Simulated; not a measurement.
# Relaxation of CuO

The start is CuO, a borrowed structure type, volume estimated. Where does it settle when we relax cell and atoms, and what is it like there?

All numbers below are computed with an electronic-structure code (DFT, LDA, spin-orbit coupling, plane waves, PAW).

## Step 1: Geometry

Symmetry: Fm-3m, No. 225, cubic system. Conventional cell: a = 4.302 Å, b = 4.302 Å, c = 4.302 Å, α = 90.00°, β = 90.00°, γ = 90.00°. Around O (site symmetry m-3m) lie 6 Cu at 2.15 Å. Around Cu (site symmetry m-3m) lie 6 O at 2.15 Å.

In its conventional cell, by symmetry (the run takes the cell typed in the input):

```cif
data_structure
_symmetry_space_group_name_H-M 'Fm-3m'
_symmetry_Int_Tables_number 225
_cell_length_a 4.3019
_cell_length_b 4.3019
_cell_length_c 4.3019
_cell_angle_alpha 90.000
_cell_angle_beta 90.000
_cell_angle_gamma 90.000
_cell_volume 79.61
loop_
_atom_site_label
_atom_site_type_symbol
_atom_site_symmetry_multiplicity
_atom_site_Wyckoff_symbol
_atom_site_fract_x
_atom_site_fract_y
_atom_site_fract_z
_atom_site_occupancy
O1 O 4 b 0.50000 0.00000 0.00000 1
Cu1 Cu 4 a 0.00000 0.00000 0.00000 1
```

The first density is read from a saved solution for the starting cell.

## Step 2: The relaxation

File input.yaml:

```yaml
crystal:
  lattice:
    - [0.0, 2.150932, 2.150932]
    - [2.150932, 0.0, 2.150932]
    - [2.150932, 2.150932, 0.0]
  atoms:
    - { symbol: O, position: [0.5, 0.5, 0.5] }
    - { symbol: Cu, position: [0.0, 0.0, 0.0], spin: 1, spin_axis: [0.70711, 0.70711, 0.0] }
kpoints:
  mp_grid: { grid: [9, 9, 9], shift: [0, 0, 0] }
magnetization:
  noncollinear: true
  spin_orbit: true
scf:
  occupations: { method: fermi_dirac }
  lower_state_search: "off"
hamiltonian:
  pseudopotentials: { kind: paw_fr }
  xc: lda
basis:
  ecutwfc: 420
  fft_grid_basis: typed
relax:
  max_steps: 80
  cell: { p_target: 0.0 }
output:
  forces: true
  stress: true
  eigenvalues: true
  bader: true
  populations: true
  elf: true
  write_potential: true
  volumetric_format: npy
  dos:
    e_range: [-12, 8]
    de: 0.05
    projected: { site_lists: { Cu: [Cu], O: [O] } }
    method: { smearing: { sigma: 0.1, scheme: gaussian } }
checkpoint:
  read: saved_state
```

Launch:

```console
> dft run input.yaml --threads 2 --pin off --max-ram 3584MiB --backend cpu --events-out ev --progress --plain --runs-dir out
```

The program printed:

```text
Warning: RAYON_NUM_THREADS=2 ignored (pool sized by the plan → 2); use --threads N
Engine: dft, aarch64-unknown-linux-gnu
Pseudopotentials: kind: paw_fr
Pseudopotential: O, paw_fr, valence charge 6, recommended cutoff 420 eV (normal), O.paw#standard-fr
Pseudopotential: Cu, paw_fr, valence charge 19, recommended cutoff 420 eV (normal), Cu.paw#standard-fr
Functional definition: SPW92
  exchange = slater_x
  correlation = pw_c
Crystal: 2 atoms, lattice volume = 19.903 Å³
Basis set: ecut = 420 eV, 387 PW (Γ)
Bands: 34, of which v1, the nominal top of the filled ones, is band 25 counted from 1 (24 counted from 0)
Symmetry: 4 space group operations + 4 with time reversal
Magnetic group: BNS 71.536 (UNI 634), of the structure as read, at distance tolerance 2.7e-5 Å
k-points: 125 of 729 (time reversal used)
Projection manifold: j_resolved (fully-relativistic pseudo-atomic orbitals)
Non-local potential: O, projectors of the file, l = 0: 2, l = 1: 4, l = 2: 2
Non-local potential: Cu, projectors of the file, l = 0: 3, l = 1: 4, l = 2: 6, l = 3: 2
PAW form: soft (Blöchl's): semilocal exchange-correlation on the pseudo side does not see the compensation charge
PAW frozen core: O, regenerated for the run's functional, and the local potential with it (the file was generated under x = pbe(κ = 0.804, μ = 0.2195149727645171), c = pbe(β = 0.06672455060314922))
PAW frozen core: Cu, regenerated for the run's functional, and the local potential with it (the file was generated under x = pbe(κ = 0.804, μ = 0.2195149727645171), c = pbe(β = 0.06672455060314922))
PAW one-centre angular grid: O, 110 points (default); XC on 64 Gauss nodes
PAW one-centre angular grid: Cu, 590 points (default); XC on 64 Gauss nodes
Initial density: read from a saved state, or passed on in memory by an earlier SCF of this step, an earlier step, the calling program or the single point that the run made first
Starting moments: Σ|m| = 1 μB on 1 of 2 sites; this step starts from the density that it was given
Initial wavefunctions: pseudopotential atomic-orbital guess
Functional: x = slater, c = lda
iter 1 solved again at ethr=8.81e-6 eV; its pass at ethr=3.10e-3 eV (dr2=2.20e-3 eV) is discarded
SCF iter   1: F=—  HF=-7109.577293 eV  |F-HF|=—  |Δ(HF+E_count)|=         —  Δρ=1.32e-2  dr2=2.34e-3  dr2_m=1.28e-2  ethr=8.81e-6  |M|=5.89e-2 ∫|m|=6.57e-2 μB  |m|>n=0.0e0 m-floor=0.0e0 τ_xc=7.0e-19  β_m=0.30  ⟨swp⟩=1.9  Hψ=27120  notcnv=0
preconditioner: auto → none  [metal: Δε(μ)=0.018 eV  Ē_g=14.036 eV  σ=0.100 eV  W_gap=0.05  n_scr=8 (ndim 8)  ℏωp=34.3 eV  f_vac=0.000  D(μ)=1.36/eV (n_scr^D=14)]
SCF iter   2: F=—  HF=-7109.582859 eV  |F-HF|=—  |Δ(HF+E_count)|=   5.57e-3  Δρ=9.36e-3  dr2=1.20e-3  dr2_m=7.08e-3  ethr=8.81e-6  |M|=5.19e-2 ∫|m|=5.80e-2 μB  |m|>n=0.0e0 m-floor=0.0e0 τ_xc=3.6e-19  β_m=0.30  ⟨swp⟩=1.0  Hψ=4250  notcnv=0
SCF iter   3: F=—  HF=-7109.586869 eV  |F-HF|=—  |Δ(HF+E_count)|=   4.01e-3  Δρ=6.71e-3  dr2=6.62e-4  dr2_m=4.11e-3  ethr=4.79e-6  |M|=4.54e-2 ∫|m|=5.09e-2 μB  |m|>n=0.0e0 m-floor=0.0e0 τ_xc=1.7e-19  β_m=0.30  ⟨swp⟩=2.5  Hψ=6016  notcnv=0
SCF iter   4: F=—  HF=-7109.587760 eV  |F-HF|=—  |Δ(HF+E_count)|=   8.91e-4  Δρ=5.19e-3  dr2=7.44e-6  dr2_m=2.46e-3  ethr=2.65e-6  |M|=4.01e-2 ∫|m|=4.50e-2 μB  |m|>n=0.0e0 m-floor=0.0e0 τ_xc=9.2e-20  β_m=0.30  ⟨swp⟩=2.2  Hψ=5308  notcnv=0
SCF iter   5: F=—  HF=-7109.588148 eV  |F-HF|=—  |Δ(HF+E_count)|=   3.88e-4  Δρ=4.14e-3  dr2=1.91e-6  dr2_m=1.56e-3  ethr=2.98e-8  |M|=3.52e-2 ∫|m|=3.97e-2 μB  |m|>n=0.0e0 m-floor=0.0e0 τ_xc=4.9e-20  β_m=0.30  ⟨swp⟩=2.1  Hψ=6402  notcnv=0
SCF iter   6: F=—  HF=-7109.588368 eV  |F-HF|=—  |Δ(HF+E_count)|=   2.20e-4  Δρ=3.37e-3  dr2=4.70e-7  dr2_m=1.04e-3  ethr=7.66e-9  |M|=3.10e-2 ∫|m|=3.50e-2 μB  |m|>n=0.0e0 m-floor=0.0e0 τ_xc=2.7e-20  β_m=0.30  ⟨swp⟩=2.0  Hψ=7414  notcnv=0
SCF iter   7: F=—  HF=-7109.588499 eV  |F-HF|=—  |Δ(HF+E_count)|=   1.31e-4  Δρ=2.80e-3  dr2=3.87e-9  dr2_m=7.15e-4  ethr=4.00e-10  |M|=2.73e-2 ∫|m|=3.08e-2 μB  |m|>n=0.0e0 m-floor=0.0e0 τ_xc=1.5e-20  β_m=0.30  ⟨swp⟩=5.4  Hψ=25359  notcnv=0
SCF iter   8: F=—  HF=-7109.588582 eV  |F-HF|=—  |Δ(HF+E_count)|=   8.27e-5  Δρ=2.37e-3  dr2=1.14e-9  dr2_m=5.11e-4  ethr=1.55e-11  |M|=2.40e-2 ∫|m|=2.72e-2 μB  |m|>n=0.0e0 m-floor=0.0e0 τ_xc=9.4e-21  β_m=0.30  ⟨swp⟩=8.6  Hψ=31017  notcnv=0
SCF iter   9: F=—  HF=-7109.588636 eV  |F-HF|=—  |Δ(HF+E_count)|=   5.47e-5  Δρ=2.02e-3  dr2=2.58e-11  dr2_m=3.73e-4  ethr=4.55e-12  |M|=2.11e-2 ∫|m|=2.40e-2 μB  |m|>n=0.0e0 m-floor=0.0e0 τ_xc=6.2e-21  β_m=0.30  ⟨swp⟩=8.3  Hψ=29512  notcnv=0
SCF iter  10: F=—  HF=-7109.588674 eV  |F-HF|=—  |Δ(HF+E_count)|=   3.78e-5  Δρ=1.75e-3  dr2=7.59e-10  dr2_m=2.78e-4  ethr=1.00e-12  |M|=1.86e-2 ∫|m|=2.11e-2 μB  |m|>n=0.0e0 m-floor=0.0e0 τ_xc=4.1e-21  β_m=0.30  ⟨swp⟩=8.3  Hψ=27649  notcnv=0
SCF iter  11: F=—  HF=-7109.588701 eV  |F-HF|=—  |Δ(HF+E_count)|=   2.70e-5  Δρ=1.52e-3  dr2=3.54e-9  dr2_m=2.10e-4  ethr=1.00e-12  |M|=1.64e-2 ∫|m|=1.86e-2 μB  |m|>n=0.0e0 m-floor=0.0e0 τ_xc=3.0e-21  β_m=0.30  ⟨swp⟩=8.4  Hψ=27191  notcnv=0
SCF iter  12: F=—  HF=-7109.588721 eV  |F-HF|=—  |Δ(HF+E_count)|=   1.99e-5  Δρ=1.32e-3  dr2=6.34e-10  dr2_m=1.59e-4  ethr=1.00e-12  |M|=1.44e-2 ∫|m|=1.64e-2 μB  |m|>n=0.0e0 m-floor=0.0e0 τ_xc=1.9e-21  β_m=0.30  ⟨swp⟩=8.7  Hψ=27267  notcnv=0
Mixer restart at iter 12: flushing history
spin-set hold released at iteration 12 (site moments contracting): the magnetisation degrees of freedom join the quasi-Newton model from the next iteration; the mixer history was flushed
SCF iter  13: F=—  HF=-7109.588736 eV  |F-HF|=—  |Δ(HF+E_count)|=   1.49e-5  Δρ=1.16e-3  dr2=1.76e-11  dr2_m=1.22e-4  ethr=1.00e-12  |M|=1.27e-2 ∫|m|=1.45e-2 μB  |m|>n=0.0e0 m-floor=0.0e0 τ_xc=1.5e-21  β_m=0.31  ⟨swp⟩=8.8  Hψ=27108  notcnv=0
SCF iter  14: F=—  HF=-7109.588770 eV  |F-HF|=—  |Δ(HF+E_count)|=   3.47e-5  Δρ=6.21e-4  dr2=5.90e-8  dr2_m=3.52e-5  ethr=1.00e-12  |M|=6.91e-3 ∫|m|=7.90e-3 μB  |m|>n=0.0e0 m-floor=0.0e0 τ_xc=4.0e-22  β_m=0.66  ⟨swp⟩=9.1  Hψ=32982  notcnv=0
SCF iter  15: F=—  HF=-7109.588785 eV  |F-HF|=—  |Δ(HF+E_count)|=   1.49e-5  Δρ=1.43e-4  dr2=3.11e-6  dr2_m=9.27e-8  ethr=1.00e-12  |M|=1.22e-4 ∫|m|=1.62e-4 μB  |m|>n=0.0e0 m-floor=0.0e0 τ_xc=5.9e-24  β_m=0.51  ⟨swp⟩=9.9  Hψ=33885  notcnv=0
SCF iter  16: F=—  HF=-7109.588785 eV  |F-HF|=—  |Δ(HF+E_count)|=   4.67e-7  Δρ=7.23e-5  dr2=7.88e-7  dr2_m=1.64e-7  ethr=1.00e-12  |M|=1.14e-4 ∫|m|=1.56e-4 μB  |m|>n=0.0e0 m-floor=0.0e0 τ_xc=1.1e-23  β_m=0.47  ⟨swp⟩=4.0  Hψ=11848  notcnv=0
SCF iter  17: F=—  HF=-7109.588785 eV  |F-HF|=—  |Δ(HF+E_count)|=   5.80e-8  Δρ=2.61e-5  dr2=1.03e-7  dr2_m=2.58e-8  ethr=1.00e-12  |M|=5.61e-5 ∫|m|=7.73e-5 μB  |m|>n=0.0e0 m-floor=0.0e0 τ_xc=1.7e-24  β_m=0.73  ⟨swp⟩=3.0  Hψ=9465  notcnv=0
iter 18 did not close the SCF: its close was put off for a magnetic moment that had not settled (scf_convergence_deferred on its scf_iter line)
SCF iter  18: F=-7109.588785 eV  HF=-7109.588785 eV  |F-HF|=3.29e-9  |Δ(HF+E_count)|=   5.54e-9  Δρ=4.75e-6  dr2=3.02e-9  dr2_m=9.27e-10  ethr=1.00e-12  |M|=1.61e-5 ∫|m|=2.21e-5 μB  |m|>n=0.0e0 m-floor=0.0e0 τ_xc=1.9e-27  β_m=0.77  ⟨swp⟩=6.1  Hψ=19933  notcnv=0
iter 19 did not close the SCF: its close was put off for a magnetic moment that had not settled (scf_convergence_deferred on its scf_iter line)
SCF iter  19: F=-7109.588785 eV  HF=-7109.588785 eV  |F-HF|=1.64e-10  |Δ(HF+E_count)|=  1.12e-10  Δρ=1.12e-6  dr2=1.78e-10  dr2_m=3.63e-11  ethr=1.00e-12  |M|=5.23e-6 ∫|m|=7.18e-6 μB  |m|>n=0.0e0 m-floor=0.0e0 τ_xc=2.2e-28  β_m=0.67  ⟨swp⟩=3.8  Hψ=19194  notcnv=0
SCF iter  20: F=-7109.588785 eV  HF=-7109.588785 eV  |F-HF|=4.55e-12  |Δ(HF+E_count)|=  3.91e-11  Δρ=1.93e-7  dr2=2.33e-14  dr2_m=3.40e-12  ethr=1.00e-12  |M|=1.58e-6 ∫|m|=2.15e-6 μB  |m|>n=0.0e0 m-floor=0.0e0 τ_xc=2.0e-29  ⟨swp⟩=3.9  Hψ=17767  notcnv=0
WARN: the starting moments were not kept: the SCF closed with an absolute magnetisation of 2.1e-6 μB, where they sum to 1 μB in size (1 site). That is at most 0.1 of that sum. Measured as dr2_m measures the in/out step, that magnetisation stands 4.4e-12 eV from none, at or under the dr2_threshold of 1.0e-7 eV: it is no larger than a step whose dr2_m would equal this threshold. The system may hold no moment; this SCF shows only that its start led to no more than that. This SCF took its magnetisation from a saved state (the deck's checkpoint.read, a session's seed or a resume), or from the single point or search that the run made first, and not from the starting moments. Where the run's atoms have moved since that state, how it is taken is a key of its own (checkpoint.density_extrapolation: follow_atoms, where typed, takes the whole of its magnetisation to them with its atoms, but for some exceptions; the density_extrapolation keyword of a session's seed is the same key). To be rid of a resumed run's state, run its deck in a fresh run directory. To be rid of the state of a single point that the run made first, give starting moments in the input or, where a deck that gives them still makes one, type scf.lower_state_search: off. To try another start, run it without that state.
SCF 1 converged in 20 iterations: F = -7109.588785 eV  dr2 = 2.33e-14
relax step   1: F+E_penalty+E_count = -7109.58878489 eV  Δ(F+E_penalty+E_count) = +0.000e0 eV  max|allowed force component| = 1.034e-24 eV/Å  Δτ_max = 0.0000 Å  P = -21.445 GPa  Ω = 19.903 Å³  (20 SCF iters, accepted)
Crystal: 2 atoms, lattice volume = 18.542 Å³
Basis set: ecut = 420 eV, 339 PW (Γ)
Projection manifold: j_resolved (fully-relativistic pseudo-atomic orbitals)
Initial density: handed on by an earlier stage of this run
Initial wavefunctions: those handed on with the density
iter 1 solved again at ethr=7.29e-5 eV; its pass at ethr=3.10e-3 eV (dr2=1.82e-2 eV) is discarded
SCF iter   1: F=—  HF=-7109.738455 eV  |F-HF|=—  |Δ(HF+E_count)|=         —  Δρ=1.17e-2  dr2=1.82e-2  dr2_m=3.71e-3  ethr=7.29e-5  |M|=6.30e-3 ∫|m|=6.30e-3 μB  |m|>n=0.0e0 m-floor=0.0e0 τ_xc=1.4e-19  β_m=0.30  ⟨swp⟩=1.9  Hψ=18371  notcnv=0
preconditioner: auto → none  [metal: Δε(μ)=0.043 eV  Ē_g=14.666 eV  σ=0.100 eV  W_gap=0.11  n_scr=8 (ndim 8)  ℏωp=35.6 eV  f_vac=0.000  D(μ)=1.24/eV (n_scr^D=14)]
SCF iter   2: F=—  HF=-7109.737274 eV  |F-HF|=—  |Δ(HF+E_count)|=   1.18e-3  Δρ=5.97e-3  dr2=5.42e-3  dr2_m=1.91e-3  ethr=7.27e-5  |M|=4.76e-3 ∫|m|=4.76e-3 μB  |m|>n=0.0e0 m-floor=0.0e0 τ_xc=6.5e-20  β_m=0.26  ⟨swp⟩=2.0  Hψ=6746  notcnv=0
SCF iter   3: F=—  HF=-7109.736312 eV  |F-HF|=—  |Δ(HF+E_count)|=   9.62e-4  Δρ=3.98e-3  dr2=2.34e-4  dr2_m=1.35e-3  ethr=2.17e-5  |M|=4.36e-3 ∫|m|=4.36e-3 μB  |m|>n=0.0e0 m-floor=0.0e0 τ_xc=4.7e-20  β_m=0.43  ⟨swp⟩=2.0  Hψ=5487  notcnv=0
SCF iter   4: F=—  HF=-7109.736895 eV  |F-HF|=—  |Δ(HF+E_count)|=   5.83e-4  Δρ=1.12e-3  dr2=7.99e-5  dr2_m=1.07e-4  ethr=9.35e-7  |M|=2.17e-3 ∫|m|=2.17e-3 μB  |m|>n=0.0e0 m-floor=0.0e0 τ_xc=3.3e-21  β_m=0.41  ⟨swp⟩=2.0  Hψ=7595  notcnv=0  defer=1
SCF iter   5: F=—  HF=-7109.736920 eV  |F-HF|=—  |Δ(HF+E_count)|=   2.51e-5  Δρ=3.03e-4  dr2=1.06e-5  dr2_m=3.12e-6  ethr=3.20e-7  |M|=1.22e-3 ∫|m|=1.23e-3 μB  |m|>n=0.0e0 m-floor=0.0e0 τ_xc=4.7e-23  β_m=0.65  ⟨swp⟩=2.0  Hψ=5889  notcnv=0
SCF iter   6: F=—  HF=-7109.736920 eV  |F-HF|=—  |Δ(HF+E_count)|=   8.05e-8  Δρ=5.70e-5  dr2=7.39e-8  dr2_m=2.76e-7  ethr=8.00e-10  |M|=5.35e-4 ∫|m|=5.78e-4 μB  |m|>n=0.0e0 m-floor=0.0e0 τ_xc=1.9e-24  β_m=0.83  ⟨swp⟩=8.3  Hψ=26715  notcnv=0
iter 7 did not close the SCF: its close was put off for a magnetic moment that had not settled (scf_convergence_deferred on its scf_iter line)
SCF iter   7: F=-7109.736920 eV  HF=-7109.736920 eV  |F-HF|=4.53e-8  |Δ(HF+E_count)|=   9.93e-8  Δρ=3.03e-5  dr2=5.87e-8  dr2_m=7.82e-8  ethr=2.96e-10  |M|=2.77e-4 ∫|m|=3.20e-4 μB  |m|>n=0.0e0 m-floor=0.0e0 τ_xc=2.4e-25  β_m=0.91  ⟨swp⟩=6.0  Hψ=20216  notcnv=0
iter 8 did not close the SCF: its close was put off for a magnetic moment that had not settled (scf_convergence_deferred on its scf_iter line)
SCF iter   8: F=-7109.736920 eV  HF=-7109.736920 eV  |F-HF|=5.46e-12  |Δ(HF+E_count)|=   2.25e-8  Δρ=5.22e-6  dr2=1.34e-9  dr2_m=2.32e-9  ethr=2.35e-10  |M|=4.04e-5 ∫|m|=5.76e-5 μB  |m|>n=0.0e0 m-floor=0.0e0 τ_xc=1.2e-26  β_m=0.96  ⟨swp⟩=5.0  Hψ=22012  notcnv=0
iter 9 did not close the SCF: its close was put off for a magnetic moment that had not settled (scf_convergence_deferred on its scf_iter line)
```

(Part 1 of 2 ends here.)

Run time: the run behind this (2 atoms in its input) took 2.2 min of wall time on 2 threads of Arm Neoverse V2. The host was shared, so the time is rough. The program was a development build.
